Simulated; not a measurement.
## Sb started on an O site in rutile TiO2, 72 atoms, charge 0

These are results of an electronic-structure code, DFT, PBEsol, PAW, plane waves, not measurements.

Command:

```sh
dft run in.yaml --threads 8 --pin off --max-ram 118750MiB --runs-dir r --events-out ev --progress --plain --backend cuda --devices 0, --max-vram 170GiB
```

The input less its lattice and atoms (starting moments on atoms near the defect: 1 μB in all):

```yaml
crystal:
  symmetry: { detect: false }
kpoints:
  mp_grid: { grid: [1, 1, 1], shift: [0.25, 0.25, 0.25] }
hamiltonian:
  xc: pbesol
magnetization:
  spin_polarized: true
scf:
  occupations: { method: fermi_dirac, width: 0.01 }
relax:
  f_tol: 0.03
  max_steps: 80
  escape_saddle: false
  adjacent_minimum: "off"
output:
  forces: true
  eigenvalues: true
  populations: true
```

Start:

```xyz
72
Lattice="9.1828 0.0000 0.0000 0.0000 9.1828 0.0000 0.0000 0.0000 8.8166" Properties=species:S:1:pos:R:3 pbc="T T T"
Ti    9.1675    0.0214    8.8157
Ti    9.1694    0.0060    2.9067
Ti    0.0249    9.1673    5.8680
Ti    0.0205    4.5671    8.7808
Ti    9.1801    4.6274    2.9723
Ti    0.0037    4.5573    5.8780
Ti    4.5946    0.0073    8.7929
Ti    4.5769    0.0445    2.9071
Ti    4.5809    0.0167    5.8895
Ti    4.6210    4.5804    0.0076
Ti    4.5821    4.5970    2.9402
Ti    4.5844    4.5670    5.8837
Ti    2.2769    2.3427    1.4500
Ti    2.2806    2.2832    4.4007
Ti    2.3121    2.2605    7.3259
Ti    2.3283    6.9050    1.4649
Ti    2.2964    6.8988    4.4028
Ti    2.3085    6.9298    7.3365
Ti    6.9033    2.2894    1.5007
Ti    6.8723    2.2888    4.3990
Ti    6.9050    2.2877    7.3598
Ti    6.9117    6.8744    1.4814
Ti    6.8795    6.8793    4.3877
Ti    6.8834    6.8905    7.3555
O     1.4033    1.3732    8.8059
O     1.4395    1.3881    2.9457
O     1.3692    1.3744    5.8712
O     1.3847    5.9951    8.8163
O     1.3917    5.9772    2.9387
O     1.4026    5.9982    5.9053
O     5.9986    1.3899    8.7949
O     5.9552    1.3644    2.9580
O     6.0223    1.3863    5.8748
O     5.9823    5.9934    0.0009
O     5.9903    5.9965    2.9340
O     5.9890    6.0070    5.8799
O     3.1559    3.1389    0.0005
O     3.2176    3.2585    2.9400
O     3.2135    3.1851    5.8761
O     3.2202    7.7622    8.7941
O     3.1798    7.8257    2.9373
O     3.1907    7.7582    5.8628
O     7.7955    3.2228    0.0118
O     7.7794    3.1938    2.9413
O     7.7885    3.1750    5.8548
O     7.7943    7.7847    8.8137
O     7.8052    7.7912    2.8839
O     7.7693    7.7687    5.8624
O     0.8974    3.7171    1.4727
O     0.9344    3.7260    4.4138
O     0.9212    3.6748    7.3630
O     0.8857    8.2789    1.5127
O     0.8892    8.2696    4.4203
O     0.9252    8.2945    7.3791
O     5.4531    3.6712    1.4841
O     5.4819    3.6716    7.3644
O     5.4797    8.2616    1.4796
O     5.4783    8.2945    4.4018
O     5.5127    8.2972    7.3542
O     3.6949    0.8975    1.4606
O     3.6904    0.8897    4.4101
O     3.6567    0.8835    7.3438
O     3.6858    5.5010    1.4250
O     3.7022    5.5156    4.3771
O     3.7313    5.5143    7.3632
O     8.2743    0.8980    1.4726
O     8.2771    0.8794    4.4097
O     8.2924    0.8714    7.3269
O     8.2793    5.4894    1.4582
O     8.3001    5.4596    4.4094
O     8.3021    5.5064    7.3797
Sb    5.4894    3.7067    4.4183
```

Steps:

```csv
step,energy less the first (eV),largest force component (eV/Å)
start,0.000,14.789
1,-8.436,7.346
2,-11.716,2.228
3,-12.964,1.599
4,-13.492,1.051
5,-13.971,0.738
6,-14.336,1.086
7,-14.584,1.004
8,-14.773,0.486
9,-15.002,0.636
10,-15.147,0.933
11,-15.193,0.619
12,-15.256,0.252
13,-15.272,0.193
14,-15.282,0.185
15,-15.295,0.052
16,-15.296,0.037
17,-15.297,0.011
```

End:

```xyz
72
Lattice="9.1828 0.0000 0.0000 0.0000 9.1828 0.0000 0.0000 0.0000 8.8166" Properties=species:S:1:pos:R:3 pbc="T T T"
Ti    9.0495    0.0664    8.8077
Ti    0.0954    9.1424    2.8646
Ti    0.1389    9.1756    5.9364
Ti    9.1157    4.6427    0.0009
Ti    0.1481    4.5172    2.8692
Ti    0.1714    4.5474    5.9523
Ti    4.6362    9.1439    0.0056
Ti    4.4921    9.1345    2.8793
Ti    4.5139    9.1629    5.9359
Ti    4.6786    4.4942    8.8039
Ti    4.2822    4.6990    2.7561
Ti    4.2749    4.7253    6.0451
Ti    2.2623    2.2054    1.4308
Ti    2.3230    2.2476    4.3994
Ti    2.3376    2.2858    7.3881
Ti    2.2036    6.9053    1.4214
Ti    2.2762    6.8928    4.4041
Ti    2.2734    6.9736    7.3858
Ti    6.8592    2.3512    1.4502
Ti    6.8833    1.7505    4.3955
Ti    6.8468    2.3414    7.3642
Ti    6.8707    6.8181    1.4556
Ti    6.9761    7.2492    4.4070
Ti    6.8950    6.8557    7.3631
O     1.3870    1.3787    8.7749
O     1.4008    1.3766    2.9668
O     1.4063    1.3851    5.8846
O     1.3331    6.0135    8.7941
O     1.3920    5.9504    2.9433
O     1.4060    5.9590    5.8900
O     5.9621    1.4235    8.8083
O     5.9324    1.3761    2.8791
O     5.9307    1.3757    5.9148
O     6.0117    5.9307    8.8125
O     6.0073    5.9474    3.0551
O     5.9976    5.9733    5.7705
O     3.2210    3.1621    0.0297
O     3.2005    3.1973    2.9373
O     3.2023    3.2103    5.8541
O     3.1484    7.8183    0.0224
O     3.1922    7.7380    2.9315
O     3.2053    7.7455    5.8623
O     7.7435    3.2207    8.8032
O     7.7019    3.1975    3.0626
O     7.7039    3.1970    5.7591
O     7.7747    7.7647    0.0202
O     7.8292    7.7926    2.8588
O     7.8325    7.7932    5.9403
O     0.8958    3.6296    1.4417
O     0.9064    3.6664    4.4128
O     0.9099    3.6553    7.3844
O     0.9085    8.3080    1.4276
O     0.9172    8.2319    4.4088
O     0.8817    8.2886    7.3852
O     5.4883    3.7267    1.5838
O     5.4648    3.7077    7.2078
O     5.4868    8.2189    1.4759
O     5.5672    8.3987    4.3978
O     5.4899    8.2212    7.3387
O     3.6716    0.8839    1.4701
O     3.6643    0.8750    4.4066
O     3.6759    0.8866    7.3424
O     3.6267    5.5364    1.3257
O     3.6767    5.4395    4.3949
O     3.6327    5.5558    7.4929
O     8.2812    0.9555    1.5032
O     8.3237    0.7498    4.4099
O     8.2565    0.9307    7.3125
O     8.2631    5.4498    1.5304
O     8.2198    5.4673    4.4152
O     8.2569    5.4449    7.2913
Sb    6.5622    4.4156    4.4385
```

The run converged.

Time: 35 s of wall time on one NVIDIA GB200 with 8 processor threads, on a host shared with other runs; peak host memory 2 GiB.

**Question.** How much energy did the relaxation gain, and which atom moved most?

**Answer.** 15.30 eV in 17 steps, from a start with small random displacements; atom 72 (Sb) moved 1.29 Å, the median atom 0.08 Å (drift of the whole cell removed).

The moment started at 1 μB and ended at 3.0 μB; no other spin state is shown. The one k point has no symmetry partners, which can distort the end along one axis.
